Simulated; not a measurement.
ZnCdSe2 as one 4-atom ordering (R3m) on the zincblende lattice, relaxed with r2SCAN: 9 runs in a plane-wave code, each a construction of maximally localised Wannier functions. It is trigonal, R3m (No. 160); conventional cell a = 4.159 Å, c = 20.590 Å, 25.70 Å³ an atom. Zn is surrounded by 4 Se at 2.44–2.51 Å; Cd is surrounded by 4 Se at 2.61–2.64 Å; Se is surrounded by 3 Zn at 2.51 Å and 1 Cd at 2.64 Å; Se is surrounded by 1 Zn at 2.44 Å and 3 Cd at 2.61 Å. Spin-unpolarised throughout. Whether this structure exists isn't addressed.

```
CELL_PARAMETERS angstrom
2.07944 1.20056 6.86318
-2.07944 1.20056 6.86318
0.00000 -2.40113 6.86318
ATOMIC_POSITIONS crystal
Zn 0.00041 0.00041 0.00041
Cd 0.49817 0.49817 0.49817
Se 0.36975 0.36975 0.36975
Se 0.88167 0.88167 0.88167
```

Windows count from the top of the filled bands; a dash means that no such window was set (without an outer window there is no disentanglement). Rows marked drawn have settings drawn at random (some not listed).

```tsv
functional	SCF mesh	trial orbitals	functions	mesh	window (eV)	frozen (eV)	settings	Ω total (Å²)	Ω invariant (Å²)	largest spread (Å²)	least projectability	interpolation miss of the model's filled bands (eV, to the nearest computed level)
PBE	6×6×6	Se s, Se p	8	4×4×4	–	–	chosen	16.92	16.06	2.36	0.78	0.258
PBE	6×6×6	Se p	6	6×6×6	–	–	chosen	18.73	18.22	3.29	0.73	0.122
PBE	6×6×6	Cd d, Zn d, Se p	16	6×6×6	–	–	chosen	20.70	19.87	2.68	0.77	0.121
r2SCAN	6×6×6	Se s, Se p	8	6×6×6	–	–	chosen	17.62	16.85	2.38	0.80	0.083
r2SCAN	6×6×6	Cd d, Zn d, Se p	16	6×6×6	–	–	chosen	20.02	19.29	2.56	0.80	0.084
r2SCAN	6×6×6	Se p	6	6×6×6	–	–	chosen	18.05	17.62	3.16	0.76	0.085
```

Task: Estimate from these rows what the further settings give.
```csv
functional,SCF mesh,trial orbitals,functions,mesh,window (eV),frozen (eV),settings
PBE,6×6×6,"Se s, Se p (plain search)",8,6×6×6,–,–,drawn
PBE,6×6×6,"Se s, Se p",8,6×6×6,–,–,chosen
PBE,6×6×6,"Cd d, Zn d",10,6×6×6,–,–,chosen
```

Result:

| functional | SCF mesh | trial orbitals | functions | mesh | window (eV) | frozen (eV) | settings | Ω total (Å²) | Ω invariant (Å²) | largest spread (Å²) | least projectability | interpolation miss of the model's filled bands (eV, to the nearest computed level) |
| --- | --- | --- | --- | --- | --- | --- | --- | --- | --- | --- | --- | --- |
| PBE | 6×6×6 | Se s, Se p (plain search) | 8 | 6×6×6 | – | – | drawn | 19.26 | 17.46 | 3.08 | 0.77 | 0.121 |
| PBE | 6×6×6 | Se s, Se p | 8 | 6×6×6 | – | – | chosen | 18.23 | 17.46 | 2.46 | 0.77 | 0.120 |
| PBE | 6×6×6 | Cd d, Zn d | 10 | 6×6×6 | – | – | chosen | 8.31 | 8.22 | 1.16 | 0.86 | 0.007 |

A dash in the last column means that the miss wasn't evaluated.

For Se s, Se p with PBE the spread goes 16.92 Å² (4×4×4), 18.23 Å² (6×6×6): finite differences on a coarse mesh understate it.

The runs are scalar-relativistic, without spin-orbit coupling.

Run times: 9 timed runs behind this (inputs of 4 atoms) needed 8.7 to 25 s of wall time each (median 11 s), on 4 threads of Arm Neoverse V1. Launch command: `dft run input.yaml --threads 4 --pin off --max-ram 3686MiB --backend cpu --events-out ev --progress --plain --runs-dir out`. The hosts were shared with other jobs. The program was a development build.
